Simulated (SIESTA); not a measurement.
The system is TaTe.

```
Ta Te
1.0
     3.61695    0.00000    0.00000
     0.00000    3.61695    0.00000
     0.00000    0.00000    3.61695
Ta Te
1 1
Direct
  0.00000 0.00000 0.00000
  0.50000 0.50000 0.50000
```

The cell was built by a generator and needn't be a form met in nature.

| Item | Value |
| --- | --- |
| Program | SIESTA 5.4.2 |
| Task | relaxation of cell and atoms |
| Functional | optB88-vdW |
| Potentials or basis | PseudoDojo 0.4 standard (PBE files) |
| Basis | DZP (energy shift 0.002 Ry) |
| Grid cutoff | 800 Ry |
| Energy shift | 0.002 Ry |
| k mesh | 5 × 5 × 5 |
| Occupations | fermi-dirac, width 0.05 eV |
| Spin | no spin polarisation |

At the start: pressure -13.2 GPa; volume 23.66 Å³/atom.

Where does the relaxation end?

Over 4 steps the energy falls by 138.9 meV/atom and the volume is 20.80 Å³/atom (-12.1 %); space group Pm-3m (No. 221, to 0.05 Å).

The path:
| step | energy change (eV) | largest force (eV/Å) | pressure (GPa) | volume (Å³) |
| --- | --- | --- | --- | --- |
| 1 | 0.0000 | 0.0000 | -13.19 | 47.32 |
| 2 | -0.1416 | 0.0000 | -10.20 | 45.38 |
| 3 | -0.2609 | 0.0000 | 4.33 | 40.25 |
| 4 | -0.2778 | 0.0000 | -0.27 | 41.60 |

Final structure:
```
CELL_PARAMETERS angstrom
3.46486 0.00000 0.00000
0.00000 3.46486 0.00000
0.00000 0.00000 3.46486
ATOMIC_POSITIONS crystal
Ta 0.00000 0.00000 0.00000
Te 0.50000 0.50000 0.50000
```

Caveat: semicore shells carry a single zeta, which can move pressures by several GPa and volumes by a few percent; the potentials were made for another functional, which shifts forces and pressure; the basis of atomic orbitals isn't converged, which shifts pressures, moduli and gaps.

The optB88-vdW cell relaxation behind this (2 atoms in its input) took 4.6 min of wall time on one thread of Intel Xeon at 2.6 GHz (Ice Lake). The host was shared with other jobs.
